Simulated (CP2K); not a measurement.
TiAs:

```
Ti As
1.0
     3.19461    0.00000    0.00000
     0.00000    3.19461    0.00000
     0.00000    0.00000    3.19461
Ti As
1 1
Cartesian
  1.5973 1.5973 1.5973
  0.0000 0.0000 0.0000
```

The cell was built by a generator and needn't be a form met in nature.

| Item | Value |
| --- | --- |
| Program | CP2K 2026.2 |
| Task | single point |
| Functional | PBE |
| Potentials or basis | POTENTIAL_UZH Ti GTH-PBE-q12, As GTH-PBE-q5; TZVP-MOLOPT-PBE-GTH basis |
| Density cutoff | 6123 eV |
| k mesh | 8 × 8 × 8 |
| Occupations | fermi-dirac, width 0.05 eV |
| Spin | no spin polarisation |

On this cell: pressure 0.5 GPa; largest force zero by symmetry; band gap on the k mesh none (metal or under the smearing width).

The same run follows on a disturbed copy (atoms moved at random, drawn with an rms of 0.05 Å):

```
CELL_PARAMETERS angstrom
3.19461 0.00000 0.00000
0.00000 3.19461 0.00000
0.00000 0.00000 3.19461
ATOMIC_POSITIONS crystal
Ti 0.51065 0.49556 0.50964
As 0.99830 0.98785 0.99490
```

Question: What does the disturbed cell give?

Answer: The energy (extrapolated to zero smearing) moves by +3.5 meV/atom; pressure 0.7 GPa; largest force 0.220 eV/Å; band gap on the k mesh none (metal or under the smearing width).

Forces on the atoms (eV/Å):
```
Ti  -0.131 -0.085 -0.155
As   0.131  0.082  0.156
```

Stress tensor (GPa, compression positive):
```
0.69 0.12 0.22
0.12 0.73 0.14
0.22 0.14 0.64
```

Caveats: the basis of atomic orbitals isn't converged, which shifts pressures, moduli and gaps.

Of two timed runs behind this (PBE single point; inputs of 2 atoms), the shorter took 34 s of wall time and the longer 47 s, on one thread of Arm Neoverse V2. Launch command: `OMP_NUM_THREADS=1 cp2k.psmp -i tias_scf.inp -o tias_scf.out`. The hosts were shared, so the times are rough.
